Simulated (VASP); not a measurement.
# AlP (P6_3/mmc) in VASP: notebook

Aim: see how the results for AlP move with the level of theory and the settings. Levels: LDA, PBE. Tasks: relaxation of cell and atoms, single point.

Program: VASP 6.6.1. These are calculated values, not measurements. Logs are shortened: lines on timing, memory, paths and dates and some standing lists are left out, and cuts for length are marked.

### 1 The structure

It takes space group P6_3/mmc (No. 194, hexagonal). The conventional cell has a = 4.086 Å, b = 4.086 Å, c = 5.502 Å, α = 90.00°, β = 90.00°, γ = 120.00°. Al (site symmetry -6m2) is surrounded by 3 P at 2.36 Å. Around P (site symmetry -6m2) lie 3 Al at 2.36 Å.

The cell was built by a generator and needn't be a form met in nature.

### 2 Relaxation of cell and atoms, LDA

File INCAR:

```
SYSTEM = AlP
ALGO = Fast
EDIFF = 1E-7
EDIFFG = -0.005
ENCUT = 600
IBRION = 2
ISIF = 3
ISMEAR = -1
LASPH = .TRUE.
LCHARG = .FALSE.
LREAL = .FALSE.
LWAVE = .FALSE.
NELM = 100
NSW = 80
PREC = Accurate
SIGMA = 0.02
```

File KPOINTS:

```
k-points
0
G
  6 6 4
  0 0 0
```

File POSCAR:

```
AlP
1.0
    4.0861527682      0.0000000000      0.0000000000
   -2.0430763841      3.5387121010      0.0000000000
    0.0000000000      0.0000000000      5.5019671630
Al P
2 2
Direct
    0.3333333333      0.6666666667      0.2500000000
    0.6666666667      0.3333333333      0.7500000000
    0.6666666667      0.3333333333      0.2500000000
    0.3333333333      0.6666666667      0.7500000000
```

Potentials or basis: VASP PAW LDA potentials, release 64 (Al, P).

The run is started by

```
$ cat potpaw_LDA.64/Al/POTCAR potpaw_LDA.64/P/POTCAR > POTCAR
$ mpirun -np 1 vasp_std > vasp.out
```

OUTCAR:

```text
SYSTEM = AlP
   EDIFF = 1E-7
   EDIFFG = -0.005
   ENCUT = 600
   IBRION = 2
   ISIF = 3
   ISMEAR = -1
   LASPH = .TRUE.
   LREAL = .FALSE.
   NELM = 100
   NSW = 80
   PREC = Accurate

 ion  position               nearest neighbor table
   1  0.333  0.667  0.250-   3 2.36   3 2.36   3 2.36   4 2.75   4 2.75
   2  0.667  0.333  0.750-   4 2.36   4 2.36   4 2.36   3 2.75   3 2.75
   3  0.667  0.333  0.250-   1 2.36   1 2.36   1 2.36   2 2.75   2 2.75
   4  0.333  0.667  0.750-   2 2.36   2 2.36   2 2.36   1 2.75   1 2.75

  LATTYP: Found a hexagonal cell.
 ALAT       =     4.0861527682
 C/A-ratio  =     1.3464908130

  Lattice vectors:

 A1 = (   4.0861527682,   0.0000000000,   0.0000000000)
 A2 = (  -2.0430763841,   3.5387121010,   0.0000000000)
 A3 = (   0.0000000000,   0.0000000000,   5.5019671630)

Analysis of symmetry for initial positions (statically):
=====================================================================
 Subroutine PRICEL returns:
 Original cell was already a primitive cell.

 Routine SETGRP: Setting up the symmetry group for a
 hexagonal supercell.

 Subroutine GETGRP returns: Found 24 space group operations
 (whereof 12 operations were pure point group operations)
 out of a pool of 24 trial point group operations.

The static configuration has the point symmetry D_3d.
 The point group associated with its full space group is D_6h.

Analysis of symmetry for dynamics (positions and initial velocities):
=====================================================================
 Subroutine PRICEL returns:
 Original cell was already a primitive cell.

 Routine SETGRP: Setting up the symmetry group for a
 hexagonal supercell.

 Subroutine GETGRP returns: Found 24 space group operations
 (whereof 12 operations were pure point group operations)
 out of a pool of 24 trial point group operations.

The dynamic configuration has the point symmetry D_3d.
 The point group associated with its full space group is D_6h.

 Subroutine INISYM returns: Found 24 space group operations
 (whereof 12 operations are pure point group operations),
 and found     1 'primitive' translations

----------------------------------------------------------------------------------------

                                     Primitive cell

  volume of cell :      79.5569

  direct lattice vectors                    reciprocal lattice vectors
     4.086152768  0.000000000  0.000000000     0.244728980  0.141294343  0.000000000
    -2.043076384  3.538712101  0.000000000     0.000000000  0.282588685  0.000000000
     0.000000000  0.000000000  5.501967163     0.000000000  0.000000000  0.181753175

[... 82 lines left out ...]
   NELM   =    100;   NELMIN=  2; NELMDL= -5     # of ELM steps
   EDIFF  = 0.1E-06   stopping-criterion for ELM
   LREAL  =      F    real-space projection
   EDIFFG = -.5E-02   stopping-criterion for IOM
   NSW    =     80    number of steps for IOM
   IBRION =      2    ionic relax: 0-MD 1-quasi-New 2-CG
   NFREE  =      1    steps in history (QN), initial steepest desc. (CG)
   ISIF   =      3    stress and relaxation
   ISYM   =      2    0-nonsym 1-usesym 2-fastsym
   POTIM  = 0.5000    time-step for ionic-motion
   TEBEG  =    0.0;   TEEND  =   0.0 temperature during run
   PSTRESS=    0.0 pullay stress
   NELECT =      16.0000    total number of electrons
   NUPDOWN=      -1.0000    fix difference up-down
   EMIN   =  10.00;   EMAX   =-10.00  energy-range for DOS
   EFERMI =   0.00;   METHOD = LEGACY
   ISMEAR =    -1;   SIGMA  =   0.02  broadening in eV -4-tet -1-fermi 0-gaus
   EFERMI_NEDOS =   21; number of points for ismear=-14 and -15
   IALGO  =     68    algorithm
   IMIX   =      4    mixing-type and parameters
     AMIX     =   0.40;   BMIX     =  1.00
     AMIX_MAG =   1.60;   BMIX_MAG =  1.00
  volume/ion in A,a.u.               =      19.89       134.22
  Fermi-wavevector in a.u.,A,eV,Ry     =   0.959155  1.812540 12.517070  0.919979
  Thomas-Fermi vector in A             =   2.088326
   LORBIT       =      0    0 simple, 1 ext, 2 COOP (PROOUT), +10 PAW based schemes
   GGA     = CA    functional components
   LHFCALC =     F    Hartree Fock is set to
   AEXX    =    0.0000 exact exchange contribution
   IVDW    =     0    specifies the selected vdW correction
   LEPSILON=     F    determine dielectric tensor
   LRPA    =     F    only Hartree local field effects (RPA)
 conjugate gradient relaxation of ions
 non-spin polarized calculation
 RMM-DIIS sequential band-by-band and
  energy-cutoff  :      600.00
  volume of cell :       79.56
 maximum number of plane-waves:      2688
 NGX is ok and might be reduce to    36
   NGX = 17   NGY = 17   NGZ = 21

--------------------------------------- Ionic step        1  -------------------------------------------

 number of electron      16.0000001 magnetization

 Free energy of the ion-electron system (eV)
  ---------------------------------------------------
  ext. energy  EPLUGINS =         0.00000000
  ---------------------------------------------------
  free energy    TOTEN  =       -21.74723910 eV

  energy without entropy =      -21.74639997  energy(sigma->0) =      -21.74681954

------------------------ aborting loop because EDIFF is reached ----------------------------------------

  FORCE on cell =-STRESS in cart. coord.  units (eV):
  Direction    XX          YY          ZZ          XY          YZ          ZX
  --------------------------------------------------------------------------------------
  -------------------------------------------------------------------------------------
  Total       -1.8107881     -1.8107881     -1.3945389      0.0000000     -0.0000000      0.0000000
  in kB      -36.4670291    -36.4670291    -28.0842858      0.0000000     -0.0000000      0.0000000
  external PRESSURE =     -33.6727813 kB  Pullay stress =       0.0000000 kB
[... 139 lines left out ...]
--------------------------------------- Ionic step        5  -------------------------------------------

 number of electron      16.0000000 magnetization

 Free energy of the ion-electron system (eV)
  ---------------------------------------------------
  ext. energy  EPLUGINS =         0.00000000
  ---------------------------------------------------
  free energy    TOTEN  =       -21.78173207 eV

  energy without entropy =      -21.78087923  energy(sigma->0) =      -21.78130565

 E-fermi :   5.9193     XC(G=0):  -9.7229

 val. band max:        5.7172999368   @ k =   0.1667   0.0000   0.2500
 cond. band min:       5.9542011492   @ k =   0.1667   0.0000   0.0000
 fundamental gap:      0.2369012125
 Fermi energy:         5.9193179477

 k-point     1 :       0.0000    0.0000    0.0000
  band No.  band energies     occupation
      1      -6.8031      2.00000
      2      -3.9924      2.00000
      3       0.1201      2.00000
      4       3.1003      2.00000
      5       3.1003      2.00000
      6       4.8365      2.00000
      7       4.8365      2.00000
      8       5.1782      2.00000
      9       6.6903      0.00000
     10       8.5400      0.00000
     11       8.5400      0.00000
     12       8.6465      0.00000
[... 329 lines left out ...]
  FREE ENERGIE OF THE ION-ELECTRON SYSTEM (eV)
  ---------------------------------------------------
  free  energy   TOTEN  =       -21.7817320734 eV

  energy  without entropy=      -21.7808792334  energy(sigma->0) =      -21.78130565

 reached required accuracy - stopping structural energy minimisation
```

CONTCAR:

```text
AlP
   1.00000000000000
     4.0376084640251086    0.0000000000000000    0.0000000000000000
    -2.0188042320125543    3.4966715003756956   -0.0000000000000000
     0.0000000000000000   -0.0000000000000000    5.4053913288700208
  Al              P
     2     2
Direct
     0.3333333332999970    0.6666666667000030    0.2500000000000000
     0.6666666667000030    0.3333333332999970    0.7500000000000000
     0.6666666667000030    0.3333333332999970    0.2500000000000000
     0.3333333332999970    0.6666666667000030    0.7500000000000000

  0.00000000E+00  0.00000000E+00  0.00000000E+00
  0.00000000E+00  0.00000000E+00  0.00000000E+00
  0.00000000E+00  0.00000000E+00  0.00000000E+00
  0.00000000E+00  0.00000000E+00  0.00000000E+00
```

It took 83 s on 1 thread of Intel Xeon Platinum 8488C (Sapphire Rapids), shared host; peak memory 0.2 GiB.

Results:

```
Free energy                            : -21.7817 eV
Relaxed volume                         : 19.08 Å³/atom
Relaxed cell                           : a = 4.038 Å, b = 4.038 Å, c = 5.405 Å, α = 90.00°, β = 90.00°, γ = 120.00°
Space group after relaxing (to 0.05 Å) : P6_3/mmc (No. 194)
Energy gained by relaxing              : 8.6 meV/atom
Ionic steps                            : 5
Pressure after relaxing                : 0.0 GPa
Band gap on the k mesh                 : none (metal or under the smearing width)
```

Step by step:
```csv
step,energy change (eV),largest force (eV/Å),pressure (GPa),volume (Å³)
1,0.0000,0.0000,-3.37,79.56
2,-0.0210,0.0000,2.18,74.84
3,-0.0331,0.0000,-0.06,76.56
4,-0.0342,0.0000,-0.03,76.42
5,-0.0345,0.0000,0.00,76.31
```

Final structure:
```yaml
crystal:
  lattice:
    - [4.03761, 0.00000, 0.00000]
    - [-2.01880, 3.49667, 0.00000]
    - [0.00000, 0.00000, 5.40539]
  atoms:
    - { symbol: Al, position: [0.33333, 0.66667, 0.25000] }
    - { symbol: Al, position: [0.66667, 0.33333, 0.75000] }
    - { symbol: P, position: [0.66667, 0.33333, 0.25000] }
    - { symbol: P, position: [0.33333, 0.66667, 0.75000] }
```

### 3 Single point, PBE

File INCAR:

```
SYSTEM = AlP
ALGO = Normal
EDIFF = 1E-6
ENCUT = 520
GGA = PE
ISIF = 2
ISMEAR = -1
LASPH = .TRUE.
LCHARG = .FALSE.
LREAL = .FALSE.
LWAVE = .FALSE.
NBANDS = 16
NELM = 100
PREC = Accurate
SIGMA = 0.02
```

File KPOINTS:

```
k-points
0
G
  12 12 6
  0 0 0
```

POSCAR is that of step 2.

Potentials or basis: VASP PAW PBE potentials, release 64 (Al, P).

The run is started by

```
$ cat potpaw_PBE.64/Al/POTCAR potpaw_PBE.64/P/POTCAR > POTCAR
$ mpirun -np 1 vasp_std > vasp.out
```

OUTCAR:

```text
SYSTEM = AlP
   EDIFF = 1E-6
   ENCUT = 520
   GGA = PE
   ISIF = 2
   ISMEAR = -1
   LASPH = .TRUE.
   LREAL = .FALSE.
   NELM = 100
   PREC = Accurate

 ion  position               nearest neighbor table
   1  0.333  0.667  0.250-   3 2.36   3 2.36   3 2.36   4 2.75   4 2.75
   2  0.667  0.333  0.750-   4 2.36   4 2.36   4 2.36   3 2.75   3 2.75
   3  0.667  0.333  0.250-   1 2.36   1 2.36   1 2.36   2 2.75   2 2.75
   4  0.333  0.667  0.750-   2 2.36   2 2.36   2 2.36   1 2.75   1 2.75

  LATTYP: Found a hexagonal cell.
 ALAT       =     4.0861527682
 C/A-ratio  =     1.3464908130

  Lattice vectors:
[... 654 lines left out ...]
  --------------------------------------------------------------------------------------
  -------------------------------------------------------------------------------------
  Total       -0.0506398     -0.0506398      0.0162781      0.0000000      0.0000000      0.0000000
  in kB       -1.0198231     -1.0198231      0.3278205      0.0000000      0.0000000      0.0000000
  external PRESSURE =      -0.5706086 kB  Pullay stress =       0.0000000 kB

 VOLUME and BASIS-vectors are now :
 -----------------------------------------------------------------------------
  energy-cutoff  :      520.00
  volume of cell :       79.56
      direct lattice vectors                 reciprocal lattice vectors
     4.086152768  0.000000000  0.000000000     0.244728980  0.141294343  0.000000000
    -2.043076384  3.538712101  0.000000000     0.000000000  0.282588685  0.000000000
     0.000000000  0.000000000  5.501967163     0.000000000  0.000000000  0.181753175

 POSITION                                       TOTAL-FORCE (eV/Angst)
 -----------------------------------------------------------------------------------
     -0.00000      2.35914      1.37549        -0.000000      0.000000      0.000000
      2.04308      1.17957      4.12648        -0.000000      0.000000      0.000000
      2.04308      1.17957      1.37549        -0.000000     -0.000000      0.000000
     -0.00000      2.35914      4.12648         0.000000     -0.000000      0.000000
 -----------------------------------------------------------------------------------
    total drift:                                0.000000     -0.000000      0.000000

  FREE ENERGIE OF THE ION-ELECTRON SYSTEM (eV)
  ---------------------------------------------------
  free  energy   TOTEN  =       -19.6307041811 eV

  energy  without entropy=      -19.6295961609  energy(sigma->0) =      -19.63015017
```

stdout:

```text
POSCAR found type information on POSCAR AlP
 POSCAR found :  2 types and       4 ions
 scaLAPACK will be used
 LDA part: xc-table for (Slater+PW92), standard interpolation
 POSCAR, INCAR and KPOINTS ok, starting setup
 FFT: planning ... GRIDC
 FFT: planning ... GRID_SOFT
 FFT: planning ... GRID
 WAVECAR not read
 entering main loop
```

Wall time 39 s (1 thread of AMD EPYC 9R45 (Zen 5), shared host); peak memory 0.2 GiB.

What came out:

- Free energy: -19.6307 eV
- Pressure: -0.1 GPa
- Band gap on the k mesh: none (metal or under the smearing width)

Stress tensor (GPa, compression positive):
```
-0.10  0.00  0.00
 0.00 -0.10  0.00
 0.00  0.00  0.03
```

Levels at points of the mesh, in eV from the Fermi level:
```tsv
k point	band 6	band 7	band 8	band 9	band 10	band 11
(0.00, 0.00, 0.00)	-1.18	-1.18	-0.80	0.68	2.44	2.62
(0.50, 0.00, 0.00)	-3.89	-2.43	-1.72	-0.16	2.90	4.36
(0.00, 0.00, 0.50)	-2.10	-2.10	-2.10	1.12	1.12	3.11
(0.50, 0.00, 0.50)	-3.03	-1.18	-1.18	1.70	1.70	2.71
```
